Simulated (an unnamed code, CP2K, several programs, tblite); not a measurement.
Energy against volume for an ordered 6-atom cell of Sr2CdSe3 on the rocksalt lattice (I4/mmm), at fixed shape and fractional coordinates, computed by several methods (PBE and r2SCAN, where shown, with plane waves in the unnamed code); the cell shown is that of r2SCAN. With free coordinates or axes held, a curve is too stiff, and on another method's shape its minimum isn't the method's own volume. Space group I4/mmm (No. 139), tetragonal; conventional cell a = 4.337 Å, c = 18.118 Å, 28.39 Å³ an atom. Sr has 6 Se at 2.97–3.19 Å; Se has 1 Cd at 2.89 Å and 5 Sr at 3.07–3.19 Å; Se has 2 Sr at 2.97 Å and 4 Cd at 3.07 Å; Cd has 6 Se at 2.89–3.07 Å. Note: simulated data, non-magnetic, for a generated structure that need not be the stable one. Energies count from each curve's lowest point; fits are third-order Birch-Murnaghan.

```cif
data_structure
_symmetry_space_group_name_H-M 'I4/mmm'
_symmetry_Int_Tables_number 139
_cell_length_a 4.3366
_cell_length_b 4.3366
_cell_length_c 18.1180
_cell_angle_alpha 90.000
_cell_angle_beta 90.000
_cell_angle_gamma 90.000
_cell_volume 340.73
loop_
_atom_site_label
_atom_site_type_symbol
_atom_site_symmetry_multiplicity
_atom_site_Wyckoff_symbol
_atom_site_fract_x
_atom_site_fract_y
_atom_site_fract_z
_atom_site_occupancy
Sr1 Sr 4 e 0.50000 0.50000 0.33603 1
Se1 Se 4 e 0.50000 0.50000 0.15974 1
Se2 Se 2 a 0.00000 0.00000 0.00000 1
Cd1 Cd 2 b 0.50000 0.50000 0.00000 1
```

PBE/DZVP (CP2K), on the shape of the cell shown:
```csv
V (Å³/atom),E (meV/atom)
24.987,108.76
26.691,31.90
28.395,0.00
30.098,0.73
31.802,25.09
```
V₀ = 29.18 Å³ an atom and B₀ = 45 GPa.

r2SCAN, on the shape of its own relaxed cell:
```
V (Å³/atom)  E (meV/atom)
     26.691         17.65
     27.543          4.16
     28.395          0.00
     29.246          3.76
     30.098         14.26
```
V₀ = 28.39 Å³ an atom and B₀ = 50 GPa.

GFN2-xTB (tblite), on the shape of the cell shown, as a cluster of 48 atoms at the zone centre:

| V (Å³/atom) | E (meV/atom) |
| --- | --- |
| 24.987 | 62.21 |
| 26.691 | 31.89 |
| 28.395 | 21.41 |
| 30.098 | 25.76 |
| 31.802 | 0.00 |

The points scatter about a smooth fit, so no fit is quoted.

light PBE (260 eV, its own mesh), on the shape of the cell shown:
```
V (Å³/atom)  E (meV/atom)
     26.123         44.49
     27.259         13.54
     28.395          2.70
     29.530          0.00
     30.666         11.09
     31.802         32.05
```
The points scatter about a smooth fit, as a low cutoff and a light mesh can make them, so no fit is quoted.

PBE/SZV (CP2K), on the shape of the cell shown:
```csv
V (Å³/atom),E (meV/atom)
24.987,273.22
26.691,131.06
28.395,48.21
30.098,8.54
31.802,0.00
```
The lowest point is an end point, so the minimum isn't bracketed.

Wall-clock times, where recorded: PBE single point in the unnamed code (6 runs, 6 atoms), 2 to 5.2 s each on 2 threads; r2SCAN single point in the unnamed code (5 runs, 6 atoms), 30 to 34 s each on 2 threads. They ran on Arm Neoverse V1. Each time covers all that its run computed. The hosts were shared, so the times are rough. The unnamed code was a development build.
